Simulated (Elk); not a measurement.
Band table of a virtual crystal with nuclear charges 44.72

```
cell (Å)
  -1.4538 1.4538 1.4538
  1.4538 -1.4538 1.4538
  1.4538 1.4538 -1.4538
atom  nuclear charge  fractional position
  1  44.72  0.0000 0.0000 0.0000
```

This is a prototype cell at a chosen volume, and whether it is the ground state is a separate question.

Level of theory: DFT with PBE, scalar-relativistic, in Elk 11.2.3 (with local patches); a Γ-centred 18×18×18 k mesh, Fermi–Dirac smearing of 0.054 eV, R·Kmax = 7.5, lmax = 8, sphere radii Z=44.72 2.26 bohr, no spin polarisation. all-electron APW+lo with Dirac cores.

Fractional nuclear charges stand for the mean of neighbouring elements (virtual-crystal approximation).

Elk's basis wasn't converged run by run.

Path points, in fractions of the reciprocal vectors: Γ (0.000, 0.000, 0.000), H (0.500, -0.500, 0.500), N (0.000, 0.000, 0.500), P (0.250, 0.250, 0.250). The distance column jumps between branches of the path. Levels in eV from the Fermi level; bands 5 to 10, counted from the lowest band of the run. The gap is zero.

```
# k(1/Å) point b5 b6 b7 b8 b9 b10
0.000 Γ -8.70 -3.53 -3.53 -3.53 -0.52 -0.52
0.216 - -8.46 -3.53 -3.53 -3.43 -0.75 -0.43
0.432 - -7.78 -3.49 -3.49 -3.14 -1.40 -0.17
0.648 - -6.80 -3.39 -3.39 -2.67 -2.34 0.22
0.864 - -5.79 -3.40 -3.12 -3.12 -2.04 0.80
1.080 - -5.19 -4.46 -2.63 -2.63 -1.30 1.77
1.297 - -5.42 -5.26 -1.90 -1.90 -0.50 3.31
1.513 - -6.21 -5.85 -0.94 -0.94 0.31 5.33
1.729 - -6.80 -6.56 0.14 0.14 0.97 7.53
1.945 - -7.16 -7.10 1.15 1.15 1.42 9.50
2.161 H -7.29 -7.29 1.58 1.58 1.58 10.38
2.379 - -7.15 -7.10 0.96 1.12 1.61 10.14
2.598 - -6.77 -6.56 -0.47 0.00 1.70 9.40
2.816 - -6.32 -5.67 -2.04 -1.15 1.83 8.17
3.034 - -6.17 -4.47 -3.44 -1.70 1.98 6.54
3.252 - -6.50 -4.54 -3.01 -1.42 2.12 4.66
3.471 - -6.93 -5.22 -1.35 -0.81 2.22 2.71
3.689 N -7.11 -5.45 -0.50 0.01 1.26 2.25
3.907 - -7.01 -5.37 -0.63 -0.05 0.54 1.82
4.126 - -6.76 -5.14 -1.36 -0.57 -0.17 0.79
4.344 - -6.61 -4.77 -2.76 -0.93 -0.48 -0.29
4.562 - -6.98 -4.35 -3.49 -1.70 -1.06 -0.40
4.780 - -7.79 -3.93 -3.56 -2.68 -0.94 -0.46
4.999 - -8.45 -3.64 -3.53 -3.32 -0.66 -0.51
5.217 Γ -8.70 -3.53 -3.53 -3.53 -0.52 -0.52
5.437 - -8.45 -3.60 -3.60 -3.26 -0.58 -0.58
5.657 - -7.76 -3.86 -3.86 -2.48 -0.69 -0.69
5.878 - -6.80 -4.26 -4.26 -1.13 -0.70 -0.70
6.098 - -5.73 -4.69 -4.69 -0.57 -0.57 0.72
6.318 - -4.99 -4.99 -4.74 -0.36 -0.36 2.98
6.538 - -5.09 -5.09 -4.02 -0.16 -0.16 5.39
6.758 - -4.96 -4.96 -3.80 0.02 0.02 7.84
6.978 - -4.67 -4.67 -4.16 0.11 0.11 10.30
7.089 P -4.49 -4.49 -4.49 0.12 0.12 11.10
7.199 - -4.87 -4.31 -4.31 0.11 0.11 11.01
7.419 - -5.53 -4.03 -4.03 0.01 0.01 10.39
7.639 - -5.77 -4.01 -4.01 -0.08 -0.08 10.05
7.859 - -5.43 -4.40 -4.40 -0.04 -0.04 10.13
8.079 - -5.11 -5.11 -4.44 0.23 0.23 10.42
8.300 - -5.93 -5.93 -2.89 0.63 0.63 10.63
8.520 - -6.65 -6.65 -1.00 1.08 1.08 10.62
8.740 - -7.12 -7.12 0.79 1.44 1.44 10.47
8.960 H -7.29 -7.29 1.58 1.58 1.58 10.38
10.831 P -4.49 -4.49 -4.49 0.12 0.12 11.10
10.940 - -4.77 -4.57 -4.15 0.11 0.12 10.75
11.156 - -5.17 -5.12 -3.28 -0.05 0.09 8.70
11.372 - -5.92 -5.37 -2.15 -0.23 0.06 6.64
11.588 - -6.64 -5.44 -0.78 -0.39 0.03 4.64
11.804 - -7.05 -5.45 -0.49 0.02 0.75 2.79
11.912 N -7.11 -5.45 -0.50 0.01 1.26 2.25
```

Cost: the Elk run behind this took 19 s of wall time on one thread of Arm Neoverse V1. Command: `OMP_NUM_THREADS=1 elk`. The host was shared with other jobs.
